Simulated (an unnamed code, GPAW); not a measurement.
# GeF2 with PBE in single-zeta orbitals from a Python script

These are simulated results from GPAW 26.7.0, not measurements. The cell was built from a prototype and was relaxed with r2SCAN in plane waves (unnamed code). It may be hypothetical. It is a single sheet, repeated along a and b, with vacuum along c. All runs are without spin polarisation.

In-plane lattice: a = 3.332 Å, b = 3.332 Å, γ = 120.0°; thickness between the outer nuclei 2.45 Å. Ge is surrounded by 6 F at 2.28 Å; F is surrounded by 3 Ge at 2.28 Å.

The basis is minimal: single zeta, one radial function for each shell that the log's basis lists. It describes the filled bands fairly and the empty ones poorly.

run.py reads:

```python
import json
from ase import Atoms
from gpaw import GPAW, PW, FermiDirac

atoms = Atoms(['Ge', 'F', 'F'],
              cell=[[3.332065, -0.0, 0.0], [-1.666032, 2.885653, -0.0], [0.0, -0.0, 28.026389]],
              scaled_positions=[[0.333333, 0.666667, 0.321126], [0.666667, 0.333333, 0.364895], [0.666667, 0.333333, 0.277357]],
              pbc=True)
calc = GPAW(mode='lcao', basis='sz(dzp)', h=0.2, xc='PBE', kpts={'size': (6, 6, 1), 'gamma': True},
            occupations=FermiDirac(0.02), maxiter=100, legacy_gpaw=True, txt='gpaw.txt')
atoms.calc = calc
res = {'energy': atoms.get_potential_energy(force_consistent=True)}
res['electrons'] = calc.get_number_of_electrons()
res['k'] = calc.get_ibz_k_points().tolist()
res['levels'] = [calc.get_eigenvalues(kpt=i).tolist() for i in range(len(res['k']))]
points = [[0.0, 0.0, 0.0], [0.5, 0.0, 0.0], [0.333333, 0.333333, 0.0], [0.0, 0.5, 0.0], [0.466667, 0.066667, 0.0]]
bands = calc.fixed_density(kpts=points, symmetry='off', txt='bands.txt')
res['points'] = [bands.get_eigenvalues(kpt=i).tolist() for i in range(len(points))]
json.dump(res, open('results.json', 'w'))
print('free energy (eV):', round(res['energy'], 5))
```

Command: `python run.py`.

The log gpaw.txt, trimmed of paths, versions and times, then the last line on the terminal. An iter line gives the energy in eV and the logarithms of the changes of orbitals (plane waves alone) and density (c: converged):

```
___ ___ ___ _ _ _
 |   |   |_  | | | |

 | | | | | . | | | |

 |__ |  _|___|_____|  26.7.0
 |___|_|

Input parameters:
  basis: sz(dzp)
  h: 0.2
  kpts: {gamma: True,
         size: (6, 6, 1)}
  maxiter: 100
  mode: lcao
  occupations: {fixmagmom: False,
                name: fermi-dirac,
                width: 0.02}
  xc: PBE

System changes: positions, numbers, cell, pbc, initial_charges, initial_magmoms

Initialize ...

species:
  Ge:
    name:    Germanium
    Z:       32.0
    valence: 4
    core:    28
    charge:  0.0  # [|e|]
    compensation charges:
      type: gauss
      rc: 0.32  # [Å]
      lmax: 2
    cutoffs:
      filter: 1.77  # [Å]
      core: 3.42  # [Å]
    projectors
    | kind |    occ | energy [eV] | rcut [Å] |

    |------|--------|-------------|----------|

    |   4s |  2.000 |     -11.726 |    1.005 |

    |   4p |  2.000 |      -3.896 |    1.005 |

    |    s |        |      15.485 |    1.005 |

    |    p |        |      23.315 |    1.005 |

    |    d |        |       0.000 |    1.005 |

    LCAO basis set for Ge:
      Name: sz(dzp)
      Number of radial functions: 2
      Number of spherical harmonics: 4
        l=0, rc=6.6406 Bohr: 4s-sz confined orbital
        l=1, rc=8.9688 Bohr: 4p-sz confined orbital
      Number of RI-basis functions 0

  F:
    name:    Fluorine
    Z:       9.0
    valence: 7
    core:    2
    charge:  0.0  # [|e|]
    compensation charges:
      type: gauss
      rc: 0.20  # [Å]
      lmax: 2
    cutoffs:
      filter: 1.14  # [Å]
      core: 0.74  # [Å]
    projectors
    | kind |    occ | energy [eV] | rcut [Å] |

    |------|--------|-------------|----------|

    |   2s |  2.000 |     -29.898 |    0.635 |

    |   2p |  5.000 |     -11.110 |    0.635 |

    |    s |        |      -2.687 |    0.635 |

    |    p |        |      16.102 |    0.635 |

    |    d |        |       0.000 |    0.635 |

    LCAO basis set for F:
      Name: sz(dzp)
      Number of radial functions: 2
      Number of spherical harmonics: 4
        l=0, rc=3.8594 Bohr: 2s-sz confined orbital
        l=1, rc=4.8750 Bohr: 2p-sz confined orbital
      Number of RI-basis functions 0

Reference energy: -62525.799423  # eV

Spin-paired calculation

Convergence criteria:
 Maximum [total energy] change in last 3 cyles: 0.0005 eV / valence electron
 Maximum integral of absolute [dens]ity change: 0.0001 electrons / valence electron
 Maximum integral of absolute [eigenst]ate change: 4e-08 eV^2 / valence electron
 Maximum number of scf [iter]ations: 100
 (Square brackets indicate name in SCF output, whereas a 'c' in
 the SCF output indicates the quantity has converged.)

Symmetries present (total): 1

  ( 1  0  0)
  ( 0  1  0)
  ( 0  0  1)

36 k-points: 6 x 6 x 1 Monkhorst-Pack grid + [1/12,1/12,0.000000]
20 k-points in the irreducible part of the Brillouin zone
       k-points in crystal coordinates                weights
   0:     0.00000000    0.00000000    0.00000000          1/36
   1:     0.00000000    0.16666667    0.00000000          2/36
   2:     0.00000000    0.33333333    0.00000000          2/36
   3:     0.00000000    0.50000000    0.00000000          1/36
   4:     0.16666667   -0.33333333    0.00000000          2/36
   5:     0.16666667   -0.16666667    0.00000000          2/36
   6:     0.16666667    0.00000000    0.00000000          2/36
   7:     0.16666667    0.16666667    0.00000000          2/36
   8:     0.16666667    0.33333333    0.00000000          2/36
   9:     0.16666667    0.50000000    0.00000000          2/36
          ...
  19:     0.50000000    0.50000000    0.00000000          1/36

Wave functions: LCAO
  Diagonalizer: Serial LAPACK
  Atomic Correction: dense with blas
  Data-type: complex

Occupation numbers: Fermi-Dirac:
  width: 0.0200  # eV

Eigensolver
   LCAO using direct dense diagonalizer

Densities:
  Coarse grid: 16*16*140 grid
  Fine grid: 32*32*280 grid
  Total Charge: 0.000000

Density mixing:
  Method: separate
  Backend: msr1
  Linear mixing parameter: 0.05
  old densities: 10
  Width of damping distribution: 1.1
  Damping of long wavelength oscillations: 20

Hamiltonian:
  XC and Coulomb potentials evaluated on a 32*32*280 grid
  Using the PBE Exchange-Correlation functional
  Interpolation: tri-quintic (5. degree polynomial)
  Poisson solver: FastPoissonSolver using
    Stencil: 8*3+1=25 point O(h^6) finite-difference Laplacian
    FFT axes: [np.int64(0), np.int64(1), np.int64(2)]
    FST axes: []

XC parameters: PBE with 2 nearest neighbor stencil

Total number of cores used: 1

Number of atoms: 3
Number of atomic orbitals: 12
Number of bands in calculation: 12
Number of valence electrons: 18
Bands to converge: occupied
Positions:
   0 Ge    -0.000001    1.923770    9.000002    ( 0.0000,  0.0000,  0.0000)
   1 F      1.666034    0.961883   10.226689    ( 0.0000,  0.0000,  0.0000)
   2 F      1.666034    0.961883    7.773315    ( 0.0000,  0.0000,  0.0000)

Unit cell:
           periodic     x           y           z      points  spacing
  1. axis:    yes    3.332065   -0.000000    0.000000    16     0.1804
  2. axis:    yes   -1.666032    2.885653   -0.000000    16     0.1804
  3. axis:    yes    0.000000   -0.000000   28.026389   140     0.2002

  Lengths:   3.332065   3.332065  28.026389
  Angles:   90.000000  90.000000 119.999992

Effective grid spacing dv^(1/3) = 0.1959

iter:   1   -12.598602        c
iter:   2   -12.053966        c -0.99
iter:   3   -10.160541        c -1.04
iter:   4   -10.082064        c -1.63
iter:   5   -10.081401        c -2.07
iter:   6   -10.073561c       c -2.18
iter:   7   -10.073443c       c -3.06
iter:   8   -10.073439c       c -3.70
iter:   9   -10.073433c       c -3.82
iter:  10   -10.073433c       c -4.45c

Converged after 10 iterations.

Energy contributions relative to reference atoms: (reference = -62525.799423)

Kinetic:        +59.491653
Potential:      -52.944937
External:        +0.000000
XC:             -17.546968
Entropy (-ST):   -0.000000
Local:           +0.926820
SIC:             +0.000000
--------------------------
Free energy:    -10.073433
Extrapolated:   -10.073433

Showing only first 2 kpts
 Kpt  Band  Eigenvalues  Occupancy
  0     7     -6.50517    2.00000
  0     8     -6.30922    2.00000
  0     9     -2.44006    0.00000
  0    10      1.28721    0.00000

  1     7     -6.48278    2.00000
  1     8     -5.86830    2.00000
  1     9     -1.59479    0.00000
  1    10      0.08107    0.00000

Fermi level: -3.20603

Gap: 2.274 eV
Transition (v -> c):
  (s=0, k=14, n=8, [0.33, 0.33, 0.00]) -> (s=0, k=0, n=9, [0.00, 0.00, 0.00])
Direct/indirect transitions are different
Direct gap: 3.226 eV
Transition at: (s=0, k=14, n=8, [0.33, 0.33, 0.00])

free energy (eV): -10.07343
```

The gap in the log is over the mesh alone; results.json adds the listed points. PBE in single-zeta orbitals gives a gap of 2.27 eV. On the same cell, plane-wave PBE (unnamed code, 12×12×1 k points and the special points) gives a gap of 2.84 eV and r2SCAN a gap of 3.08 eV; on shared hosts these took about 12 and 32 core-seconds on the 3-atom cell. Semilocal gaps usually lie below measured ones.

The runs are scalar-relativistic, without spin-orbit coupling.
